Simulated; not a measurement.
**Polymorphs of GaBiSe3**

All numbers below come from DFT PBE, scalar-relativistic, plane waves, PAW. All cells share a 420 eV cutoff and Γ-centred k meshes spaced at most about 0.3 Å⁻¹ (about 0.25 or finer for metals, 2π included). No spin polarisation.

The zero of energy is the elements' standard structures at the same level; no fitted shifts are applied.

These are static total energies at zero pressure. Larger cells and other orderings weren't all tried, so the list isn't exhaustive. No dispersion correction is applied, so the spacing and binding between layers, chains or molecules are poorly described (Pm, R3m at 29.8 Å³/atom, R3m at 28.0 Å³/atom), and this can change margins and order among such cells. These runs have no spin–orbit coupling, which can matter for Bi. Kohn–Sham gaps at this level usually fall short of measured ones. The missing spin–orbit coupling can work the other way here. The reference form of Se is held partly by dispersion forces, which this level lacks.

Invented guesses were relaxed alike, and ends that match in structure were merged. ΔE counts from the first row. Coordination counts Se atoms around Bi and Ga (those within 1.25 times the shortest such distance or 1.15 times the sum of covalent radii; a plus sign parts nearer from farther groups). The ends were matched against large subsets of the Crystallography Open Database and the Materials Project, so a missing match doesn't prove that a structure is unreported.

| # | reached from | type and space group | atoms | Å³/atom | coordination | ΔE (meV/atom) | gap on mesh (eV) | in databases |
| --- | --- | --- | --- | --- | --- | --- | --- | --- |
| 1 | KAgCl3 type (P1), changed on relaxing | Pm (No. 6) | 5 | 33.3 | Ga 4, Bi 5 | 0 | 1.20 | no match |
| 2 | a cell proposed by chemical analogy | R3m (No. 160) | 5 | 29.8 | Ga 4, Bi 6 | 19 | 0.32 | no match |
| 3 | a cell proposed by chemical analogy | C2/m (No. 12) | 10 | 29.0 | Ga 4, Bi 6 | 31 | 0.40 | no match |
| 4 | a cell proposed by chemical analogy | R3m (No. 160) | 5 | 28.0 | Ga 3+3, Bi 6 | 73 | 0.55 | no match |
| 5 | KNbO3 type (Amm2) | Amm2 (No. 38) | 5 | 32.6 | Ga 4, Bi 5 | 95 | 0.03 | no match |
| 6 | a cell proposed by chemical analogy | lithium niobate, R3c (No. 161) | 10 | 27.2 | Ga 3+3, Bi 6 | 108 | 0.58 | no match |

The lowest: Space group Pm (No. 6), monoclinic, a = 6.434 Å, b = 4.090 Å, c = 6.440 Å, β = 101.1°. Ga has 2 Se at 2.38–2.40 Å and 2 Se at 2.56 Å; Bi has 1 Se at 2.75 Å and 4 Se at 2.96–2.97 Å; around Se on its first site lie 1 Ga at 2.40 Å and 2 Bi at 2.97 Å; Se on its second site has 1 Ga at 2.38 Å and 2 Bi at 2.96 Å; Se on its third site is surrounded by 2 Ga at 2.56 Å and 1 Bi at 2.75 Å. Its energy over the elements is −0.447 eV/atom. A negative formation energy is needed for stability but isn't enough: competing phases decide. An observed structure of this formula, if there is one, may be missing.

```
CELL_PARAMETERS angstrom
6.43405 0.00000 0.00000
0.00000 4.09018 0.00000
-1.24339 0.00000 6.31864
ATOMIC_POSITIONS crystal
Ga 0.35050 0.00000 0.44049
Bi 0.17960 0.50000 0.84688
Se 0.00404 0.00000 0.52568
Se 0.44644 0.00000 0.10155
Se 0.51943 0.50000 0.64540
```

The second: Space group R3m (No. 160), trigonal, a = 4.070 Å, c = 31.197 Å. Ga is surrounded by 1 Se at 2.37 Å and 3 Se at 2.57 Å; Bi has 6 Se at 2.86–3.01 Å; Se on its first site has 1 Ga at 2.37 Å and 3 Bi at 3.01 Å; around Se on its second site lie 3 Ga at 2.57 Å; 1 more site not described. Counting Se atoms around Bi and Ga, the first has Ga 4, Bi 5 and the second has Ga 4, Bi 6. Cells relaxed within their symmetry can be saddle points. Some structure types and database cells were kept out of the candidates from the start, so a known form may be missing.
